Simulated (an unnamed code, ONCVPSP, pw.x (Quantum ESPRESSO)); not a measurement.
# Equation-of-state test of one ONCV potential (W (Z = 74))

```
Element                 : W (Z = 74)
Generator               : ONCVPSP 4.0.1.1 (patched build)
Type                    : optimised norm-conserving Vanderbilt (ONCV)
Functional              : PBE
Relativity              : scalar-relativistic
Frozen core             : [Kr] 4d10 4f14
Valence charge          : 14
Reference configuration : 5s2 5p6 5d4 6s1.5 6p0.5
Partial waves           : 5s+6s: rc 1.85 bohr, ncon 5, nbas 8, qcut 6 1/bohr, 2 projectors; 5p+6p: rc 2.25 bohr, ncon 5, nbas 8, qcut 5.9 1/bohr, 2 projectors; 5d: rc 2.35 bohr, ncon 3, nbas 7, qcut 6.8 1/bohr, 2 projectors, debl 3.1 Ha
Local potential         : polynomial inside 1.65 bohr (lpopt 5, dvloc0 -1 Ha)
Core correction         : none
```

Atomic tests: cutoffs needed: 17 Ha and 42 Ha (the cutoffs (Ha) at which the residual kinetic energy of the hardest occupied pseudo-wave falls to 1 and 0.1 mHa per electron); ghost test: no bound ghost flagged; no localised positive-energy state flagged; largest excitation error: -2.0 meV (all-electron minus pseudo) for 5s2 5p6 5d4 6s1 6p0, out of 4 test configurations.

Crystal test: fcc W in pw.x 7.5, no spin, 14³ k-points, Fermi–Dirac smearing 0.01 Ry, cutoffs 100/400 Ry. The reference is all-electron LAPW (unnamed code) with the same functional, mesh and smearing; V0 and B0 come from Birch–Murnaghan fits to the pressures at five volumes. Errors are pseudo minus all-electron; Δ is the rms difference of the E(V) curves that follow from these fits, minima aligned, over ±6 % about the mean V0. Mesh and smearing are coarse, so the numbers serve the comparison and aren't converged zero-temperature values; the lattice is a test structure that the element need not adopt.

```tsv
V (Å³/atom)	P all-electron (GPa)	P pseudo (GPa)
15.654	15.90	12.68
16.066	7.42	4.50
16.478	-0.06	-2.72
16.890	-6.66	-9.08
17.302	-12.47	-14.68
```

All-electron: a0 = 4.039 Å (V0 = 16.47 Å³/atom), B0 = 280.9 GPa.

Pseudopotential: mean pressure error (GPa): -2.69; a0 (Å): 4.026; a0 error (%): -0.32; B0 error (%): +0.3; Δ (meV/atom): 9.8.

Task: At the middle volume, how do free energy and pressure move when the wave cutoff is lowered (ecutrho kept at four times it)?

Result:

| cutoff (Ry) | shift of F (meV/atom) | shift of P (GPa) |
| --- | --- | --- |
| 45 | +18.9 | +0.06 |
| 60 | +9.7 | +0.02 |
| 80 | +6.5 | -0.06 |

Input at the middle volume:

```
&control
  calculation='scf', prefix='x', pseudo_dir='./', outdir='./tmp', tstress=.true., disk_io='none'
/
&system
  ibrav=0, nat=1, ntyp=1, ecutwfc=100, ecutrho=400, nbnd=15,
  occupations='smearing', smearing='fd', degauss=0.01
/
&electrons
  conv_thr=1e-09, mixing_beta=0.4, electron_maxstep=70
/
ATOMIC_SPECIES
W 1.0 W.UPF
CELL_PARAMETERS angstrom
  0.00000000 2.01972156 2.01972156
  2.01972156 0.00000000 2.01972156
  2.01972156 2.01972156 0.00000000
ATOMIC_POSITIONS crystal
W 0.0000 0.0000 0.0000
K_POINTS automatic
14 14 14 0 0 0
```

```bash
pw.x < W.scf.in > W.scf.out
```

Lines of the output:

```
Message from routine setup:
     using ibrav=0 with symmetry is DISCOURAGED, use correct ibrav instead
     lattice parameter (alat)  =       5.3977  a.u.
     unit-cell volume          =     111.1991 (a.u.)^3
     number of electrons       =        14.00
     number of Kohn-Sham states=           15
     kinetic-energy cutoff     =     100.0000  Ry
     charge density cutoff     =     400.0000  Ry
     scf convergence threshold =      1.0E-09
     Exchange-correlation= PBE
     number of k points=   104  Fermi-Dirac smearing, width (Ry)=  0.0100
     iteration #  1     ecut=   100.00 Ry     beta= 0.40
     total energy              =    -137.42406585 Ry
     estimated scf accuracy    <       0.05808658 Ry
     iteration #  2     ecut=   100.00 Ry     beta= 0.40
     total energy              =    -137.42494205 Ry
     estimated scf accuracy    <       0.00801357 Ry
     iteration #  3     ecut=   100.00 Ry     beta= 0.40
     total energy              =    -137.42597421 Ry
     estimated scf accuracy    <       0.00040234 Ry
     iteration #  4     ecut=   100.00 Ry     beta= 0.40
     total energy              =    -137.42599485 Ry
     estimated scf accuracy    <       0.00000735 Ry
     iteration #  5     ecut=   100.00 Ry     beta= 0.40
     total energy              =    -137.42599706 Ry
     estimated scf accuracy    <       0.00000039 Ry
     iteration #  6     ecut=   100.00 Ry     beta= 0.40
     total energy              =    -137.42599711 Ry
     estimated scf accuracy    <          1.5E-09 Ry
     iteration #  7     ecut=   100.00 Ry     beta= 0.40
     the Fermi energy is    20.9762 ev
!    total energy              =    -137.42599711 Ry
     estimated scf accuracy    <          9.8E-11 Ry
     smearing contrib. (-TS)   =      -0.00527482 Ry
     The total energy is F=E-TS. E is the sum of the following terms:
     one-electron contribution =     -21.65844247 Ry
     hartree contribution      =      17.24607152 Ry
     xc contribution           =     -15.28517201 Ry
     ewald contribution        =    -117.72317934 Ry
     convergence has been achieved in   7 iterations
          total   stress  (Ry/bohr**3)                   (kbar)     P=      -27.22
     Message from routine punch:
     Nothing written, as per user request (disk_io='none')
```

The run at the middle volume (104 k-points, 7 iterations) took about 61 s on one core of a shared host (Neoverse-N1, 64 threads, 124 GiB, load 53).
